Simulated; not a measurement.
Level of theory: DFT PBE, scalar-relativistic, plane waves, PAW. Settings: cutoff 420 eV, Γ-centred meshes spaced at most about 0.3 Å⁻¹, and about 0.25 Å⁻¹ or finer for metals (2π included), Gaussian smearing. Spin is collinear in cells that carry moments; the others ran without spin or lost their moments.

All energies are static (0 K, no zero-point motion).

Compare these two cells of Ca3TiN3, each relaxed at this level.

A. (no moments)

```yaml
crystal:
  lattice:
    - [3.48685, 0.00000, 0.00000]
    - [0.00000, 3.48685, 0.00000]
    - [0.00000, 0.00000, 9.51009]
  atoms:
    - { symbol: Ca, position: [0.50000, 0.50000, 0.25399] }
    - { symbol: Ca, position: [0.50000, 0.50000, 0.74601] }
    - { symbol: Ca, position: [0.00000, 0.00000, 0.00000] }
    - { symbol: Ti, position: [0.00000, 0.00000, 0.50000] }
    - { symbol: N, position: [0.00000, 0.00000, 0.30196] }
    - { symbol: N, position: [0.00000, 0.00000, 0.69804] }
    - { symbol: N, position: [0.50000, 0.50000, 0.00000] }
```

B. (no moments)

```yaml
crystal:
  lattice:
    - [7.51930, 0.00000, 0.00000]
    - [-3.75965, 6.51190, 0.00000]
    - [0.00000, 0.00000, 4.97558]
  atoms:
    - { symbol: Ca, position: [0.09210, 0.34752, 0.75000] }
    - { symbol: Ca, position: [0.25542, 0.90790, 0.75000] }
    - { symbol: Ca, position: [0.65248, 0.74458, 0.75000] }
    - { symbol: Ca, position: [0.34752, 0.25542, 0.25000] }
    - { symbol: Ca, position: [0.74458, 0.09210, 0.25000] }
    - { symbol: Ca, position: [0.90790, 0.65248, 0.25000] }
    - { symbol: Ti, position: [0.66667, 0.33333, 0.75000] }
    - { symbol: Ti, position: [0.33333, 0.66667, 0.25000] }
    - { symbol: N, position: [0.38884, 0.27247, 0.75000] }
    - { symbol: N, position: [0.72753, 0.11637, 0.75000] }
    - { symbol: N, position: [0.88363, 0.61116, 0.75000] }
    - { symbol: N, position: [0.11637, 0.38884, 0.25000] }
    - { symbol: N, position: [0.61116, 0.72753, 0.25000] }
    - { symbol: N, position: [0.27247, 0.88363, 0.25000] }
```

Question: Which would you expect to be lower, and how large is the difference?

Answer: B is lower, by 261 meV/atom. A has space group P4/mmm (No. 123), 16.5 Å³/atom and no gap on its mesh; B has space group P6_3/m (No. 176), 17.4 Å³/atom and no gap. Counting N atoms around Ca and Ti (those within 1.25 times the shortest such distance or 1.15 times the sum of covalent radii; a plus sign parts nearer from farther groups; a slash parts the counts of unlike sites), A has Ca 5/4+2, Ti 2 and B has Ca 4, Ti 3. The lower one is the more open, so pressure narrows the difference. In A, Ca on a site of symmetry 4mm has 5 N at 2.42–2.51 Å and 4 Ti at 3.40 Å; Ti has 2 N at 1.88 Å and 8 Ca at 3.40 Å; N on a site of symmetry 4mm has 1 Ti at 1.88 Å, 4 Ca at 2.51 Å and 1 Ca at 2.87 Å; 2 more sites not described. In B, Ca is surrounded by 4 N at 2.40–2.56 Å, 1 N at 3.08 Å and 3 Ti at 3.15–3.30 Å; around Ti lie 3 N at 1.90 Å and 9 Ca at 3.15–3.30 Å; around N lie 1 Ti at 1.90 Å and 4 Ca at 2.40–2.56 Å. Origin: A, invented; B, invented, matching a Materials Project cell. The lowest form computed isn't among them: it has space group Cmcm (No. 63), 16.7 Å³/atom and lies 30 meV/atom below the best shown.

Another magnetic order may lie lower. Cells relaxed within their symmetry can be saddle points. Some structure types and database cells were kept out of the candidates from the start, so a known form may be missing.
